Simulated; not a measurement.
# ScS: response to strain, displacements and fields

Program: an electronic-structure code. Level of theory: DFT LDA, scalar-relativistic, plane waves, PAW. These are calculated values, not measurements.

## Step 1: Starting point

The structure is cubic, space group Fm-3m (No. 225). The conventional cell has a = 5.166 Å, b = 5.166 Å, c = 5.166 Å, α = 90.00°, β = 90.00°, γ = 90.00°. Sc (site symmetry m-3m) is surrounded by 6 S at 2.58 Å. Around S (site symmetry m-3m) lie 6 Sc at 2.58 Å.

Coordinates:

```
Sc S
1.0
     0.00000    2.58300    2.58300
     2.58300    0.00000    2.58300
     2.58300    2.58300    0.00000
Sc S
1 1
Direct
  0.50000 0.50000 0.50000
  0.00000 0.00000 0.00000
```

Source of the structure: the Crystallography Open Database.

(A quick probe on a coarse mesh, which set the mesh and smearing, is not shown.)

## Step 3: Relaxing cell and atoms

File input.yaml:

```yaml
crystal:
  lattice:
    - [0.0, 2.583, 2.583]
    - [2.583, 0.0, 2.583]
    - [2.583, 2.583, 0.0]
  atoms:
    - { symbol: Sc, position: [0.5, 0.5, 0.5] }
    - { symbol: S, position: [0.0, 0.0, 0.0] }
basis:
  ecutwfc: 420
kpoints:
  mp_grid: { grid: [14, 14, 14] }
hamiltonian:
  xc: lda
scf:
  occupations: { method: gaussian, width: 0.1 }
output:
  forces: true
  stress: true
  eigenvalues: true
relax:
  adjacent_minimum: "off"
  f_tol: 0.005
  max_steps: 80
  cell: { stress_tol: 0.05 }
```

On the command line:

```
dft run input.yaml --threads 1 --pin off --max-ram 2560MiB --backend cpu --events-out ev --progress --plain --runs-dir out
```

**Question.** How long does this run take on 1 thread of Arm Neoverse V1, shared host, and how much memory does it need?

About 13 s, with a peak of 0.34 GiB.
